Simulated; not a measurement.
Theory: DFT PBE, scalar-relativistic, plane waves, PAW. All cells share a 420 eV cutoff and Γ-centred k meshes spaced at most about 0.3 Å⁻¹ (about 0.25 or finer for metals, 2π included). Collinear spin in cells that started with moments and kept them past the coarse steps, no spin elsewhere.

Each of these unrelaxed guesses is relaxed in cell and atoms within its symmetry. A guess keeps its type if space group and coordination stay and the shape of the cell changes little (axis ratios within about 15 %, angles within 6°); the volume may change.

1. LiNbO3

```
Li Nb O
1.0
    -2.20011    2.20011    3.27115
     2.20011   -2.20011    3.27115
     2.20011    2.20011   -3.27115
Li Nb O
1 1 3
Direct
  0.81251 0.81251 0.00000
  0.52665 0.52665 0.00000
  0.12096 0.12096 0.00000
  0.93774 0.43774 0.50000
  0.43774 0.93774 0.50000
```

2. ZrH2

```
Zr H
1.0
     2.59095    0.00000    0.00000
     0.00000    2.59095    0.00000
     0.00000    0.00000    5.00054
Zr H
1 2
Cartesian
  1.2955 1.2955 0.9573
  1.2955 0.0000 2.3759
  0.0000 1.2955 2.3759
```

3. Ni3Pt2 (collinear spin from parallel moments)

```
Ni Pt
1.0
     4.11549   -1.84050    0.00000
     4.11549    1.84050    0.00000
    -4.11549    0.00000    4.11549
Ni Pt
3 2
Cartesian
  0.0000 0.0000 0.0000
  2.4693 0.0000 0.8231
  1.6462 0.0000 3.2924
  -0.8231 0.0000 2.4693
  4.9386 0.0000 1.6462
```

Question: Which keep their type?

Answer: Guess 3 keeps its type.

```
guess  kept  start group  end group  V start (Å³/atom)  V end  b/a and c/a, end over start  nearest neighbours start  nearest neighbours end
    1    no         I4mm       I4mm               12.7   14.9                   1.00, 1.81         Li 2, Nb 1, O 1/6       Li 5, Nb 5, O 2/4
    2    no         P4mm     P4/mmm               11.2    9.8                            -                 H 6, Zr 4               H 8, Zr 8
    3   yes         C2/m       C2/m               12.5   13.0                   1.01, 1.00              Ni 12, Pt 12            Ni 12, Pt 12
```

Neighbours count within 15 % of an atom's shortest distance; end groups are read at 0.02 Å (0.05 Å in metals).

Spin–orbit coupling, which can matter for Pt, is left out. Another magnetic order may lie lower. Cells relaxed within their symmetry can be saddle points.

In counts of neighbours, a slash parts the counts of unlike sites.

Time and hardware: 3 of the runs behind this (PBE cell relaxation; inputs of 3 to 5 atoms) took 40 s to 5.5 min of wall time each, on 1 to 4 threads of various Arm Neoverse and Intel Xeon processors. Launch command of the longest: `dft run input.yaml --threads 4 --pin off --max-ram 8192MiB --backend cpu --events-out ev --progress --plain --runs-dir out`. The hosts were shared, and the program was a development build.
